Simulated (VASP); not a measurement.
Crystal: BeCdO2.

```
CELL_PARAMETERS angstrom
5.15000 0.00000 0.00000
-2.57500 4.46003 0.00000
0.00000 0.00000 6.16000
ATOMIC_POSITIONS crystal
Be 0.47000 0.00000 0.33333
Be 0.53000 0.53000 0.00000
Be 0.00000 0.47000 0.66667
Cd 0.62000 0.62000 0.50000
Cd 0.38000 0.00000 0.83333
Cd 0.00000 0.38000 0.16667
O 0.41350 0.26690 0.21420
O 0.14660 0.73310 0.45247
O 0.85340 0.58650 0.88087
O 0.58650 0.85340 0.11913
O 0.26690 0.41350 0.78580
O 0.73310 0.14660 0.54753
```

The cell was built by a generator and needn't be a form met in nature.

| Property | Result |
| --- | --- |
| Program | VASP 6.6.1 |
| Task | relaxation of cell and atoms |
| Functional | PBE |
| Potentials or basis | VASP PAW PBE potentials, release 64 (Be, Cd, O) |
| Cutoff | 520 eV |
| k mesh | 3 × 3 × 3 |
| Occupations | gaussian, width 0.15 eV |
| Spin | no spin polarisation |

At the start: pressure -11.5 GPa; volume 11.79 Å³/atom.

Problem. How do energy, volume and symmetry change on relaxing?

Solution. Over 12 steps the energy falls by 113.0 meV/atom and the volume is 10.67 Å³/atom (-9.5 %); space group P3_121 (No. 152, to 0.05 Å).

Step by step:
```
step  energy change (eV)  largest force (eV/Å)  pressure (GPa)  volume (Å³)
   1              0.0000                1.1313          -11.48       141.49
   2             -0.8359                0.8284            5.03       124.86
   3             -0.8505                0.8486            2.86       126.51
   4             -1.0734                0.6076            1.46       127.46
   5             -1.1822                0.4728           -0.08       128.60
   6             -1.2614                0.3413           -0.52       128.72
   7             -1.3073                0.2223           -0.98       128.86
   8             -1.3098                0.2476           -1.06       128.90
   9             -1.3440                0.1006            1.41       126.89
  10             -1.3439                0.1017            1.24       126.93
  11             -1.3548                0.0848           -0.73       128.51
  12             -1.3563                0.0670           -0.28       128.09
```

Final structure:
```yaml
crystal:
  lattice:
    - [5.07501, 0.00000, 0.00000]
    - [-2.53751, 4.39509, 0.00000]
    - [0.00000, 0.00000, 5.74255]
  atoms:
    - { symbol: Be, position: [0.43369, 0.00000, 0.33333] }
    - { symbol: Be, position: [0.56631, 0.56631, 0.00000] }
    - { symbol: Be, position: [0.00000, 0.43369, 0.66667] }
    - { symbol: Cd, position: [0.66378, 0.66378, 0.50000] }
    - { symbol: Cd, position: [0.33622, 0.00000, 0.83333] }
    - { symbol: Cd, position: [0.00000, 0.33622, 0.16667] }
    - { symbol: O, position: [0.42011, 0.29067, 0.21543] }
    - { symbol: O, position: [0.12944, 0.70933, 0.45124] }
    - { symbol: O, position: [0.87056, 0.57989, 0.88210] }
    - { symbol: O, position: [0.57989, 0.87056, 0.11790] }
    - { symbol: O, position: [0.29067, 0.42011, 0.78457] }
    - { symbol: O, position: [0.70933, 0.12944, 0.54876] }
```

Caveat: the k mesh is coarse (spacing up to 0.47 Å⁻¹), so the values aren't converged.

Time and hardware: the PBE cell relaxation behind this (12 atoms in its input) took 74 s (wall time) on 4 MPI ranks of Intel Xeon Platinum 8488C (Sapphire Rapids). The command was `mpirun -np 4 vasp_std > vasp.out`. The host was shared with other jobs, which can slow a run.
